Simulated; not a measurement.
**Calculated electric field gradients for Sc2S3O12**

The cell is a COD entry, ions relaxed with PBE at fixed cell.

```
Sc S O
1.0
     4.35355    2.51352    7.49000
    -4.35355    2.51352    7.49000
     0.00000   -5.02705    7.49000
Sc S O
4 6 24
Direct
  0.14243 0.14243 0.14243
  0.85757 0.85757 0.85757
  0.35757 0.35757 0.35757
  0.64243 0.64243 0.64243
  0.46078 0.03922 0.75000
  0.75000 0.46078 0.03922
  0.03922 0.75000 0.46078
  0.53922 0.96078 0.25000
  0.25000 0.53922 0.96078
  0.96078 0.25000 0.53922
  0.28657 0.06023 0.91337
  0.91337 0.28657 0.06023
  0.06023 0.91337 0.28657
  0.71343 0.93977 0.08663
  0.08663 0.71343 0.93977
  0.93977 0.08663 0.71343
  0.43977 0.21343 0.58663
  0.58663 0.43977 0.21343
  0.21343 0.58663 0.43977
  0.56023 0.78657 0.41337
  0.41337 0.56023 0.78657
  0.78657 0.41337 0.56023
  0.49450 0.88124 0.71169
  0.71169 0.49450 0.88124
  0.88124 0.71169 0.49450
  0.50550 0.11876 0.28831
  0.28831 0.50550 0.11876
  0.11876 0.28831 0.50550
  0.61876 0.00550 0.78831
  0.78831 0.61876 0.00550
  0.00550 0.78831 0.61876
  0.38124 0.99450 0.21169
  0.21169 0.38124 0.99450
  0.99450 0.21169 0.38124
```

Atom numbers follow the list; atoms alike are taken as one site, whose name carries the number of the first.

The numbers come from a DFT calculation (r2SCAN, plane waves and PAW, scalar-relativistic, 500 eV cutoff, Γ-centred 4×4×4 k-points, Fermi–Dirac smearing 0.02 eV).

V_zz is the principal component of the electric field gradient with the largest magnitude, η = (V_xx − V_yy)/V_zz and C_Q = eQV_zz/h. Directions are in the Cartesian axes of the cell vectors above, for the atom listed; none is given where the gradient is under 0.02 or η is above 0.95.

```tsv
site	first atom	first shell	V_zz (10²¹ V/m²)	η	direction of V_zz (x, y, z)
Sc	1	6 O at 2.06–2.07 Å	-0.38	0.00	0.00 0.00 1.00
S	5	4 O at 1.48 Å	1.03	0.38	0.00 0.41 0.91
O11	11	1 S at 1.48 Å, 1 Sc at 2.06 Å, angle 146°	14.15	0.05	0.58 0.81 -0.09
O23	23	1 S at 1.48 Å, 1 Sc at 2.07 Å, angle 158°	14.43	0.04	-0.57 0.08 0.81
```

An axis of threefold or higher order runs through Sc, so V_zz lies along it and η is zero. At O11 and O23 V_zz points along the shorter of its two bonds, to S (within 3°) in each case.

The largest force is 0.7 eV/Å, so the atoms aren't at the calculated equilibrium and relaxing them would move these values.

The run took 2.9 min of wall time (2.9 min of CPU time) and 2.7 GiB at its peak, on 1 thread of Intel Xeon Platinum 8488C (Sapphire Rapids) (x86_64; 64 cores open to the job, memory cap 3.0 GiB, no GPU), a shared host with a load of 0.5 a core.
